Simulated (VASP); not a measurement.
# B9H2N9: single point with PBE+D3(BJ)

Slab: B9H2N9, a slab with vacuum.

```
B N H
1.0
     7.53000    0.00000    0.00000
    -3.76500    6.52117    0.00000
     0.00000    0.00000   12.00000
B N H
9 9 2
Cartesian
  -0.0416 -0.0184 0.8338
  -1.2968 2.1552 0.8368
  -2.5516 4.3290 0.8339
  2.4678 -0.0188 0.8338
  1.2131 2.1551 0.8349
  -0.0419 4.3289 0.8350
  4.9782 -0.0185 0.8369
  3.7233 2.1552 0.8369
  2.4684 4.3290 0.8348
  1.2132 0.7061 0.8320
  -0.0418 2.8797 0.8360
  -1.2967 5.0535 0.8322
  3.7231 0.7060 0.8375
  2.4682 2.8799 0.8363
  1.2133 5.0534 0.8363
  6.2332 0.7060 0.8368
  4.9782 2.8798 0.8368
  3.7235 5.0537 0.8330
  4.5072 5.5123 3.8029
  5.1418 5.8820 3.9634
```

The cell was built by a generator and needn't be a form met in nature.

* Program: VASP 6.6.1
* Task: single point
* Functional: PBE
* Dispersion: D3(BJ)
* Potentials or basis: VASP PAW PBE potentials, release 64 (B, N, H)
* Cutoff: 520 eV
* k mesh: 2 × 2 × 1
* Occupations: gaussian, width 0.05 eV
* Spin: no spin polarisation
* Dipole correction: no
* Further INCAR settings: LREAL = Auto; ALGO = Fast; EDIFF = 1e-07; NBANDS = 53

- Largest force: 0.042 eV/Å
- Band gap on the k mesh: 4.66 eV, direct
- Dispersion energy per atom: -0.073 eV

Forces in eV/Å, atoms in the order of the input:
```
B    0.008  0.006 -0.002
B    0.003  0.003  0.001
B    0.009  0.002 -0.002
B   -0.001  0.001  0.001
B   -0.001 -0.004  0.002
B   -0.002  0.000  0.001
B   -0.001  0.001  0.001
B   -0.003  0.001 -0.001
B   -0.003 -0.002  0.001
N   -0.003 -0.002  0.000
N   -0.001 -0.001 -0.001
N   -0.003 -0.001 -0.001
N    0.000  0.000 -0.001
N    0.004 -0.001 -0.001
N    0.001  0.004 -0.001
N    0.000 -0.002  0.001
N   -0.001  0.001  0.000
N   -0.008 -0.005  0.004
H    0.035  0.021  0.006
H   -0.035 -0.021 -0.007
```

Levels at points of the mesh, in eV from the valence-band top:
| k point | band 34 | band 35 | band 36 | band 37 | band 38 | band 39 | band 40 | band 41 |
| --- | --- | --- | --- | --- | --- | --- | --- | --- |
| (0.00, 0.00, 0.00) | -1.35 | -1.35 | 0.00 | 0.00 | 4.66 | 4.66 | 4.75 | 5.93 |
| (0.50, 0.00, 0.00) | -1.06 | -1.06 | -1.06 | -0.90 | 4.78 | 5.16 | 5.45 | 5.45 |
| (0.00, 0.50, 0.00) | -1.06 | -1.06 | -1.06 | -0.90 | 4.78 | 5.30 | 5.45 | 5.45 |
| (0.50, 0.50, 0.00) | -1.06 | -1.06 | -1.06 | -0.90 | 4.78 | 5.31 | 5.45 | 5.45 |

Wall time 3.1 min on 1 thread of Intel(R) Xeon(R) 6975P-C (Granite Rapids) (shared host), peak memory 0.59 GiB.

Caveat: the k mesh is coarse (spacing up to 0.48 Å⁻¹), so the values aren't converged. A hybrid or GW would open this gap; PBE tends to underestimate it.
